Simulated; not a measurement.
**AgRhO2: the cell at several levels of theory**

The task here is to estimate one member of a computed series from the others.

Program: an electronic-structure code. PAW datasets, plane waves, zero pressure. The cell comes from a prototype generator: it can be a known phase or a hypothetical one. Spin polarisation is off.

**The cell**

This is the cell as the run starts from it, not yet at rest; its lengths are not the crystal's.

It is trigonal, R-3m (No. 166); conventional cell a = 3.107 Å, c = 17.486 Å, 12.19 Å³ an atom. Near Ag stand 2 O at 1.86 Å; near Rh stand 6 O at 2.08 Å; near O stand 1 Ag at 1.86 Å and 3 Rh at 2.08 Å.

As a file:

```
Ag Rh O
1.0
     1.55371    0.89704    5.82875
    -1.55371    0.89704    5.82875
     0.00000   -1.79407    5.82875
Ag Rh O
1 1 2
Cartesian
  0.0000 0.0000 0.0000
  0.0000 0.0000 8.7431
  0.0000 0.0000 1.8574
  0.0000 0.0000 15.6288
```

The first run:

Contents of input.yaml:

```yaml
crystal:
  lattice:
    - [1.55371062, 0.8970352447, 5.82875338]
    - [-1.55371062, 0.8970352447, 5.82875338]
    - [0.0, -1.7940704894, 5.82875338]
  atoms:
    - { symbol: Ag, position: [0.0, 0.0, 0.0] }
    - { symbol: Rh, position: [0.5, 0.5, 0.5] }
    - { symbol: O, position: [0.1062222954, 0.1062222954, 0.1062222954] }
    - { symbol: O, position: [0.8937777046, 0.8937777046, 0.8937777046] }
kpoints:
  mp_grid: { grid: [8, 8, 8] }
hamiltonian:
  xc: pbe
scf:
  occupations: { method: fermi_dirac, width: 0.02 }
relax:
  f_tol: 0.005
  cell: {}
```

The run is started by

```console
$ dft run input.yaml --threads 2 --pin off --max-ram 2211MiB --backend cpu --events-out ev --progress --plain --runs-dir out
```

Steps of the session up to this table: Relaxation with PBE; r2SCAN: cell and atoms; Relaxation with PBEsol; Relaxation with LDA; Relaxation with HSE06.

One of the session's tables, all rows but one given; the rest of the session is left out.

It belongs to the step «The cells side by side». 

```
 level  a (Å)   c (Å)  volume (Å³/atom)
   PBE  3.106  18.848            13.126
r2SCAN      ?       ?                 ?
PBEsol  3.054  18.576            12.500
   LDA  3.024  18.340            12.105
 HSE06  3.080  18.526            12.680
```

**Question.** Estimate the row for r2SCAN.

As computed: a (Å): 3.074; c (Å): 18.686; volume (Å³/atom): 12.747. In the column «a (Å)» it lies between PBEsol (3.054) and HSE06 (3.080).

From the start to the first minimum the volume moved by +7.7 %. The volume runs from LDA (least) to PBE (most), a spread of 8.4 %, or 2.7 % in length if all axes shared it alike. The meshes differ: PBE 8×8×8, r2SCAN 8×8×8, PBEsol 8×8×8, LDA 8×8×8, HSE06 6×6×6.

Wall-clock times with 4 atoms in the input: LDA relaxation, 17 s; PBEsol relaxation, 20 s; PBE relaxation, 25 s; r2SCAN relaxation, 36 s; HSE06 relaxation, 6.3 min. They ran on 2 threads of Arm Neoverse V1. The times give a sense of scale, and aren't a controlled comparison. The hosts were shared with other jobs. The program was a development build.
